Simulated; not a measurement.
The calculation used DFT PBE, scalar-relativistic, plane waves, PAW. All cells share a 420 eV cutoff and Γ-centred k meshes spaced about 0.3 Å⁻¹ or finer (0.25 for metals, 2π included). No spin polarisation.

Temperature and zero-point effects are left out.

Compare these two cells of Hf2Pd2Se2Br2O3, each relaxed at this level.

A.

```cif
data_structure
_symmetry_space_group_name_H-M 'Cm'
_symmetry_Int_Tables_number 8
_cell_length_a 7.5141
_cell_length_b 7.9517
_cell_length_c 8.6303
_cell_angle_alpha 90.000
_cell_angle_beta 94.729
_cell_angle_gamma 90.000
_cell_volume 513.90
loop_
_atom_site_label
_atom_site_type_symbol
_atom_site_symmetry_multiplicity
_atom_site_Wyckoff_symbol
_atom_site_fract_x
_atom_site_fract_y
_atom_site_fract_z
_atom_site_occupancy
Hf1 Hf 4 b 0.60444 0.76296 0.68523 1
Pd1 Pd 2 a 0.15564 0.00000 0.17251 1
Pd2 Pd 2 a 0.81759 0.00000 0.28132 1
Se1 Se 2 a 0.10703 0.00000 0.88050 1
Se2 Se 2 a 0.09017 0.00000 0.44531 1
Br1 Br 4 b 0.40784 0.78366 0.18839 1
O1 O 2 a 0.61026 0.00000 0.74962 1
O2 O 4 b 0.34737 0.24900 0.61175 1
```

B.

```cif
data_structure
_symmetry_space_group_name_H-M 'Cm'
_symmetry_Int_Tables_number 8
_cell_length_a 15.3544
_cell_length_b 3.4194
_cell_length_c 13.2076
_cell_angle_alpha 90.000
_cell_angle_beta 107.626
_cell_angle_gamma 90.000
_cell_volume 660.89
loop_
_atom_site_label
_atom_site_type_symbol
_atom_site_symmetry_multiplicity
_atom_site_Wyckoff_symbol
_atom_site_fract_x
_atom_site_fract_y
_atom_site_fract_z
_atom_site_occupancy
Hf1 Hf 2 a 0.05485 0.00000 0.93856 1
Hf2 Hf 2 a 0.39372 0.00000 0.71691 1
Pd1 Pd 2 a 0.32079 0.50000 0.49036 1
Pd2 Pd 2 a 0.17714 0.50000 0.25693 1
Se1 Se 2 a 0.07768 0.00000 0.15434 1
Se2 Se 2 a 0.21009 0.00000 0.41200 1
Br1 Br 2 a 0.41355 0.00000 0.95480 1
Br2 Br 2 a 0.25396 0.50000 0.71349 1
O1 O 2 a 0.40299 0.00000 0.57873 1
O2 O 2 a 0.11446 0.50000 0.92698 1
O3 O 2 a 0.46906 0.50000 0.77831 1
```

Problem. Which would you expect to be lower, and how large is the difference?

Solution. B is lower, by 209 meV/atom. A has space group Cm (No. 8), 23.4 Å³/atom and no gap on its mesh; B has space group Cm (No. 8), 30.0 Å³/atom and a gap of 0.84 eV. Counting Br, O or Se atoms around Hf and Pd (for each partner element, those within 1.25 times its shortest distance or 1.15 times the sum of covalent radii, where it is the nearest in units of that sum or under 1.3; a plus sign parts groups by distance over the sum of covalent radii; a slash parts the counts of unlike sites), A has Hf 5, Pd 3/4+2 and B has Hf 6, Pd 2+2/4. Both come from trial cells of a structure search.

Weakly bound directions are ill-defined at this level, which has no dispersion term (Cm at 30.0 Å³/atom), and this can change margins and order among such cells. These runs have no spin–orbit coupling, which can matter for Hf. Kohn–Sham gaps at this level usually fall short of measured ones. Trial moments fell under 0.15 μB along the way in Cm; another start might hold them. With atoms moved at random, B came back. A had no clear such test and can be a saddle point.

Wall-clock times with 11 atoms in the input, where recorded: PBE single point (2 runs), 15 s each; PBE cell relaxation (2 runs), 22 to 27 s each. They ran on 5 threads of AMD EPYC 9R45 (Zen 5). Launch command: `dft run input.yaml --threads 5 --pin off --max-ram 17920MiB --backend cpu --events-out ev --progress --plain --runs-dir out`. Each time covers all that its run computed. The hosts were shared, and the program was a development build.
